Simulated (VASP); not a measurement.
# Zr, charges projected on sites: which settings are enough?

Zr, P6_3/mmc (no. 194), 2 atoms in the cell. PBEsol, site projections; PAW potentials Zr_sv (PBE set). VASP 6.6.1.

Wanted: projected electrons within 0.01 e.

Projected electrons: the deviation is the largest of any single atom's charge.

POSCAR:
```
Zr
1.0
    3.2320000000      0.0000000000      0.0000000000
   -1.6160000000      2.7989941050      0.0000000000
    0.0000000000      0.0000000000      5.1470000000
Zr
2
Direct
    0.6666666667      0.3333333333      0.7500000000
    0.3333333333      0.6666666667      0.2500000000
```

The series start from Cutoff ENCUT (eV): 500; k mesh: 7 × 7 × 4; PREC: Accurate. Each series keeps the choices made before it, and each single choice may use up half of a tolerance. Times cover all steps of a run.

## Cutoff ENCUT (eV)

| Cutoff ENCUT (eV) | Projected electrons, largest deviation (e) | Time (s) |
|---|---|---|
| 250 | 0.015 | 9.0 |
| 300 | 0.009 | 9.3 |
| 350 | 0.002 | 9.9 |
| 400 | 0.001 | 12 |
| 500 | 0.001 | 14 |
| 600 | 0.000 | 18 |
| 750 (reference) | 0.000 | 22 |

Chosen: 350, the loosest value from which every tighter one stays within half of the tolerance.

## k mesh

| k mesh | Projected electrons, largest deviation (e) | Time (s) |
|---|---|---|
| 3 × 3 × 2 | 0.003 | 8.0 |
| 4 × 4 × 3 | 0.007 | 8.1 |
| 5 × 5 × 3 | 0.002 | 8.5 |
| 7 × 7 × 4 | 0.002 | 9.9 |
| 9 × 9 × 5 | 0.001 | 12 |
| 11 × 11 × 6 | 0.002 | 16 |
| 14 × 14 × 8 (reference) | 0.000 | 23 |

Chosen: 5 × 5 × 3.

## PREC

| PREC | Projected electrons, largest deviation (e) | Time (s) |
|---|---|---|
| Accurate | 0.000 | 8.5 |
| Normal | 0.000 | 7.4 |
| Single | 0.001 | 7.7 |

Chosen: Accurate; no other choice that stays within half of the tolerance saves 30 % of the time.

## All choices together

| Input | Projected electrons, largest deviation (e) | Time (s) |
|---|---|---|
| program defaults, k points 0.5 per Å apart (naive) | 0.008 | 5.5 |
| chosen settings | 0.004 | 8.5 |
| reference settings throughout | 0.000 | 63 |

The tolerance is met.

## The input

INCAR.step1:
```
PREC = Accurate ; ENCUT = 350
EDIFF = 1E-6 ; ISMEAR = 0
SIGMA = 0.05 ; LASPH = True
LREAL = False ; ALGO = Normal
NELM = 120 ; LWAVE = True
LCHARG = False ; NBANDS = 19
KPAR = 2 ; GGA = PS
LMAXMIX = 4
```

INCAR.step2, as INCAR.step1 but for:
```
- ALGO = Normal
- NELM = 120
- LWAVE = True
+ ALGO = None
+ NELM = 1
+ ISTART = 1
+ LWAVE = False
+ LORBIT = 11
```

INCAR.step3, as INCAR.step2 but for:
```
- LORBIT = 11
+ LORBIT = 1
+ RWIGS = 1.750
```

KPOINTS:
```
Automatic mesh
0
Gamma
  5 5 3
  0 0 0
```

Commands (each step's output is kept before the next begins):
```
cat potpaw_PBE.64/Zr_sv/POTCAR > POTCAR
cp INCAR.step1 INCAR
mpirun -np 2 vasp_std > vasp.out
cp INCAR.step2 INCAR
mpirun -np 2 vasp_std > vasp.out
cp INCAR.step3 INCAR
mpirun -np 2 vasp_std > vasp.out
```

The naive input happens to agree within the tolerance here, in 5.5 s.

Limits: no moments are computed without spin; projected charges hang on the spheres or projectors and don't add up to the electrons in the cell.

The chosen input took VASP 6.6.1 8.5 s on 2 cores (AMD EPYC 7R13 (Zen 3)), a shared host.
